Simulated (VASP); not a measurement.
The system is Rh.

```xyz
1
Lattice="-1.5352 1.5352 1.5352 1.5352 -1.5352 1.5352 1.5352 1.5352 -1.5352" Properties=species:S:1:pos:R:3 pbc="T T T"
Rh    0.0000    0.0000    0.0000
```

This isn't the form of Rh at room conditions, which is fcc.

Base run:

```yaml
Program: VASP 6.6.1
Functional: PBE
Potentials_or_basis: VASP PAW PBE potentials, release 64 (Rh_pv)
Cutoff: 520 eV
k_mesh: 16 × 16 × 16
Occupations: fermi-dirac, width 0.05 eV
Spin: non-collinear spin, zero start, spin-orbit coupling
Starting_moments: "[[0.0, 0.0, 0.0]] μB"
```

Its results: pressure 0.4 GPa.

**Question.** The run is repeated on the same cell with these changes: spin from non-collinear spin, zero start, spin-orbit coupling to no spin polarisation; further incar settings from ALGO = Fast; EDIFF = 1e-08; NBANDS = 26 to ALGO = Fast; EDIFF = 1e-06; NBANDS = 14. What comes out?

**Answer.** Pressure 0.0 GPa.

Not every run made on this cell is shown here.

Of two timed runs behind this, the shorter took 11 s of wall time and the longer 68 s, on one MPI rank of Intel Xeon 6975P-C (Granite Rapids). For example: PBE single point, 11 s. Launch command of the longer: `mpirun -np 1 vasp_ncl > vasp.out`. The hosts were shared, so the times are rough.
